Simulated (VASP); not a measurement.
# Al2GaN3 (I-4m2) in VASP: notebook, part 2 of 2

VASP 6.6.1. Earlier steps stand in the parts before.

## (4) Single point, r2SCAN

Input file INCAR:

```
SYSTEM = Al2GaN3
PREC     = Accurate       ! precision mode
ENCUT    = 520            ! plane-wave cutoff, eV
EDIFF    = 1E-6           ! SCF threshold, eV
ISMEAR   = 0              ! smearing method
SIGMA    = 0.03           ! smearing width, eV
LREAL    = .False.        ! projectors in reciprocal space
LASPH    = .True.         ! aspherical terms in the spheres
NELM     = 150            ! most SCF steps
ALGO     = Normal         ! electronic algorithm
ISIF     = 2              ! what is computed and relaxed
LWAVE    = .False.        ! write WAVECAR
LCHARG   = .False.        ! write CHGCAR
METAGGA  = R2SCAN         ! meta-GGA
LMIXTAU  = .True.       
NBANDS   = 26             ! bands
KPAR     = 4
```

Input file KPOINTS:

```
regular mesh
0
Gamma
  12 12 12
  0 0 0
```

Input file POSCAR:

```
Al2GaN3                                 
1.0
   -1.5747557069      1.5747557069      6.6613919540
    1.5747557069     -1.5747557069      6.6613919540
    1.5747557069      1.5747557069     -6.6613919540
  Al              Ga              N             
     2     1     3
Direct
     0.6686085846711904    0.6686085846711904    0.0000000000000000
     0.3313914153288096    0.3313914153288096    0.0000000000000000
     0.0000000000000000    0.0000000000000000    0.0000000000000000
     0.7500000000000000    0.2500000000000000    0.5000000000000000
     0.0881813351457268    0.5881813351457268    0.5000000000000000
     0.4118186648542732    0.9118186648542732    0.5000000000000000
```

Potentials or basis: VASP PAW PBE potentials, release 64 (Al, Ga_d, N).

Command:

```
$ cat potpaw_PBE.64/Al/POTCAR potpaw_PBE.64/Ga_d/POTCAR potpaw_PBE.64/N/POTCAR > POTCAR
$ mpirun -np 4 vasp_std > vasp.out
```

OUTCAR:

```text
SYSTEM = Al2GaN3
   PREC = Accurate
   ENCUT = 520
   EDIFF = 1E-6
   ISMEAR = 0
   LREAL = .False.
   LASPH = .True.
   NELM = 150
   ISIF = 2
   METAGGA = R2SCAN

 ion  position               nearest neighbor table
   1  0.669  0.669  0.000-   5 1.90   5 1.90   4 1.91   4 1.91   2 3.11   2 3.11   2 3.11   2 3.11

   2  0.331  0.331  0.000-   6 1.90   6 1.90   4 1.91   4 1.91   1 3.11   1 3.11   1 3.11   1 3.11

   3  0.000  0.000  0.000-   6 1.96   5 1.96   5 1.96   6 1.96
   4  0.750  0.250  0.500-   2 1.91   1 1.91   2 1.91   1 1.91
   5  0.088  0.588  0.500-   1 1.90   1 1.90   3 1.96   3 1.96
   6  0.412  0.912  0.500-   2 1.90   2 1.90   3 1.96   3 1.96

  LATTYP: Found a body centered tetragonal cell.
 ALAT       =     3.1495114138
 C/A-ratio  =     4.2301113276

  Lattice vectors:

 A1 = (  -1.5747557069,   1.5747557069,   6.6613919540)
 A2 = (   1.5747557069,  -1.5747557069,   6.6613919540)
 A3 = (   1.5747557069,   1.5747557069,  -6.6613919540)

Analysis of symmetry for initial positions (statically):
=====================================================================
 Subroutine PRICEL returns:
 Original cell was already a primitive cell.

 Routine SETGRP: Setting up the symmetry group for a
 body centered tetragonal supercell.

 Subroutine GETGRP returns: Found  8 space group operations
 (whereof  8 operations were pure point group operations)
 out of a pool of 16 trial point group operations.

The static configuration has the point symmetry D_2d.

Analysis of symmetry for dynamics (positions and initial velocities):
=====================================================================
 Subroutine PRICEL returns:
 Original cell was already a primitive cell.

 Routine SETGRP: Setting up the symmetry group for a
 body centered tetragonal supercell.

 Subroutine GETGRP returns: Found  8 space group operations
 (whereof  8 operations were pure point group operations)
 out of a pool of 16 trial point group operations.

The dynamic configuration has the point symmetry D_2d.

 Subroutine INISYM returns: Found  8 space group operations
 (whereof  8 operations are pure point group operations),
 and found     1 'primitive' translations

----------------------------------------------------------------------------------------

                                     Primitive cell

  volume of cell :      66.0772

  direct lattice vectors                    reciprocal lattice vectors
    -1.574755707  1.574755707  6.661391954     0.000000000  0.317509565  0.075059388
     1.574755707 -1.574755707  6.661391954     0.317509565  0.000000000  0.075059388
     1.574755707  1.574755707 -6.661391954     0.317509565  0.317509565  0.000000000

  length of vectors
     7.023806222  7.023806222  7.023806222     0.326260993  0.326260993  0.449026333

  position of ions in fractional coordinates (direct lattice)
     0.668608585  0.668608585  0.000000000
     0.331391415  0.331391415  0.000000000
     0.000000000  0.000000000  0.000000000
     0.750000000  0.250000000  0.500000000
     0.088181335  0.588181335  0.500000000
     0.411818665  0.911818665  0.500000000

[... 37 lines left out ...]
  0.000000  0.000000  0.000000      1.000000
  0.083333  0.000000 -0.000000      8.000000
  0.166667  0.000000 -0.000000      8.000000
  0.250000  0.000000 -0.000000      8.000000
  0.333333 -0.000000  0.000000      8.000000
  0.416667 -0.000000  0.000000      8.000000
[... 16 lines left out ...]
  0.500000  0.166667 -0.000000     16.000000
 -0.416667  0.166667  0.000000     16.000000
 [... further k-points ...]
   k-points           NKPTS =    163   k-points in BZ     NKDIM =    163   number of bands    NBANDS=     26
   number of dos      NEDOS =    301   number of ions     NIONS =      6
   total plane-waves  NPLWV = 157464
   dimension x,y,z NGX =    54 NGY =   54 NGZ =   54
   dimension x,y,z NGXF=   108 NGYF=  108 NGZF=  108
   ions per type =               2   1   3
   NGX,Y,Z   is equivalent  to a cutoff of  12.78, 12.78, 12.78 a.u.
   NGXF,Y,Z  is equivalent  to a cutoff of  25.56, 25.56, 25.56 a.u.
 SYSTEM =  Al2GaN3
   PREC   = accura    normal or accurate (medium, high low for compatibility)
   ISTART =      0    job   : 0-new  1-cont  2-samecut
   ICHARG =      2    charge: 1-file 2-atom 10-const
   ISPIN  =      1    spin polarized calculation?
   LNONCOLLINEAR =      F non collinear calculations
   LSORBIT =      F    spin-orbit coupling
   LASPH  =      T    aspherical Exc in radial PAW
   ENCUT  =  520.0 eV  38.22 Ry    6.18 a.u.  13.06 13.06 13.06*2*pi/ulx,y,z
   NELM   =    150;   NELMIN=  2; NELMDL= -5     # of ELM steps
   EDIFF  = 0.1E-05   stopping-criterion for ELM
   LREAL  =      F    real-space projection
   EDIFFG = 0.1E-04   stopping-criterion for IOM
   NSW    =      0    number of steps for IOM
   IBRION =     -1    ionic relax: 0-MD 1-quasi-New 2-CG
   NFREE  =      0    steps in history (QN), initial steepest desc. (CG)
   ISIF   =      2    stress and relaxation
   ISYM   =      2    0-nonsym 1-usesym 2-fastsym
   POTIM  = 0.5000    time-step for ionic-motion
   TEBEG  =    0.0;   TEEND  =   0.0 temperature during run
   PSTRESS=    0.0 pullay stress
   NELECT =      34.0000    total number of electrons
   NUPDOWN=      -1.0000    fix difference up-down
   EMIN   =  10.00;   EMAX   =-10.00  energy-range for DOS
   EFERMI =   0.00;   METHOD = LEGACY
   ISMEAR =     0;   SIGMA  =   0.03  broadening in eV -4-tet -1-fermi 0-gaus
   EFERMI_NEDOS =   21; number of points for ismear=-14 and -15
   IALGO  =     38    algorithm
   IMIX   =      4    mixing-type and parameters
     AMIX     =   0.40;   BMIX     =  1.00
     AMIX_MAG =   1.60;   BMIX_MAG =  1.00
  volume/ion in A,a.u.               =      11.01        74.32
  Fermi-wavevector in a.u.,A,eV,Ry     =   1.311850  2.479036 23.414934  1.720949
  Thomas-Fermi vector in A             =   2.442283
   LORBIT       =      0    0 simple, 1 ext, 2 COOP (PROOUT), +10 PAW based schemes
   METAGGA = R2SCAN    functional components
   LHFCALC =     F    Hartree Fock is set to
   AEXX    =    0.0000 exact exchange contribution
   IVDW    =     0    specifies the selected vdW correction
   LEPSILON=     F    determine dielectric tensor
   LRPA    =     F    only Hartree local field effects (RPA)
 non-spin polarized calculation
 Gauss-broadening in eV      SIGMA  =   0.03
  energy-cutoff  :      520.00
  volume of cell :       66.08
 maximum number of plane-waves:      1812
 NGX is ok and might be reduce to    54
   NGX = 27   NGY = 27   NGZ = 27

 number of electron      33.9999996 magnetization

 Free energy of the ion-electron system (eV)
  ---------------------------------------------------
  ext. energy  EPLUGINS =         0.00000000
  ---------------------------------------------------
  free energy    TOTEN  =       -60.22389262 eV

  energy without entropy =      -60.22389262  energy(sigma->0) =      -60.22389262

 E-fermi :   5.4663     XC(G=0): -11.7357

 val. band max:        5.2746371796   @ k =   0.0000   0.0000   0.0000
 cond. band min:       8.8593566615   @ k =   0.0000   0.0000   0.0000
 fundamental gap:      3.5847194819
 Fermi energy:         5.4662723759

 k-point     1 :       0.0000    0.0000    0.0000
  band No.  band energies     occupation
      1     -10.7051      2.00000
      2      -9.6207      2.00000
      3      -8.8965      2.00000
      4      -7.9586      2.00000
      5      -7.9586      2.00000
      6      -7.8608      2.00000
[... 685 lines left out ...]
     25      17.3085      0.00000
     26      17.6103      0.00000

 [... further k-points ...]

------------------------ aborting loop because EDIFF is reached ----------------------------------------

  FORCE on cell =-STRESS in cart. coord.  units (eV):
  Direction    XX          YY          ZZ          XY          YZ          ZX
  --------------------------------------------------------------------------------------
  -------------------------------------------------------------------------------------
  Total       -2.0191521     -2.0191521     -2.0332247      0.0000000      0.0000000      0.0000000
  in kB      -48.9585172    -48.9585172    -49.2997357      0.0000000      0.0000000      0.0000000
  external PRESSURE =     -49.0722567 kB  Pullay stress =       0.0000000 kB

 VOLUME and BASIS-vectors are now :
 -----------------------------------------------------------------------------
  energy-cutoff  :      520.00
  volume of cell :       66.08
      direct lattice vectors                 reciprocal lattice vectors
    -1.574755707  1.574755707  6.661391954     0.000000000  0.317509565  0.075059388
     1.574755707 -1.574755707  6.661391954     0.317509565  0.000000000  0.075059388
     1.574755707  1.574755707 -6.661391954     0.317509565  0.317509565  0.000000000

 POSITION                                       TOTAL-FORCE (eV/Angst)
 -----------------------------------------------------------------------------------
      0.00000      0.00000      8.90773         0.000000     -0.000000     -0.019785
      0.00000      0.00000      4.41506         0.000000     -0.000000      0.019785
      0.00000      0.00000      0.00000        -0.000000     -0.000000      0.000000
     -0.00000      1.57476      3.33070        -0.000000     -0.000000      0.000000
      1.57476      0.00000      1.17482        -0.000000      0.000000     -0.022841
      1.57476      0.00000      5.48657        -0.000000      0.000000      0.022841
 -----------------------------------------------------------------------------------
    total drift:                               -0.000003      0.000003     -0.000000

  FREE ENERGIE OF THE ION-ELECTRON SYSTEM (eV)
  ---------------------------------------------------
  free  energy   TOTEN  =       -60.2238926166 eV

  energy  without entropy=      -60.2238926166  energy(sigma->0) =      -60.22389262
```

Wall time 15 min (4 MPI ranks of Intel Xeon 6975P-C (Granite Rapids), shared host); peak memory 0.62 GiB.

Results:

| Property | Result |
| --- | --- |
| Free energy | -60.2239 eV |
| Pressure | -4.9 GPa |
| Largest force | 0.023 eV/Å |
| Band gap on the k mesh | 3.58 eV, direct |

Forces on the atoms (eV/Å):
```
Al   0.000  0.000 -0.020
Al   0.000  0.000  0.020
Ga   0.000  0.000  0.000
N    0.000  0.000  0.000
N    0.000  0.000 -0.023
N    0.000  0.000  0.023
```

Levels at points of the mesh, in eV from the valence-band top:
| k point | band 14 | band 15 | band 16 | band 17 | band 18 | band 19 | band 20 | band 21 |
| --- | --- | --- | --- | --- | --- | --- | --- | --- |
| (0.00, 0.00, 0.00) | -1.61 | -0.13 | 0.00 | 0.00 | 3.58 | 5.16 | 5.30 | 8.88 |
| (0.50, 0.00, 0.00) | -0.92 | -0.87 | -0.68 | -0.43 | 6.40 | 7.70 | 8.61 | 8.70 |
| (0.50, 0.50, 0.00) | -2.89 | -2.76 | -2.14 | -2.10 | 3.80 | 5.76 | 5.85 | 7.73 |
| (0.50, 0.50, 0.50) | -0.91 | -0.91 | -0.40 | -0.40 | 3.93 | 5.24 | 5.84 | 8.43 |

Caveat: the PAW data sets were made with another functional, which shifts forces and pressure a little.
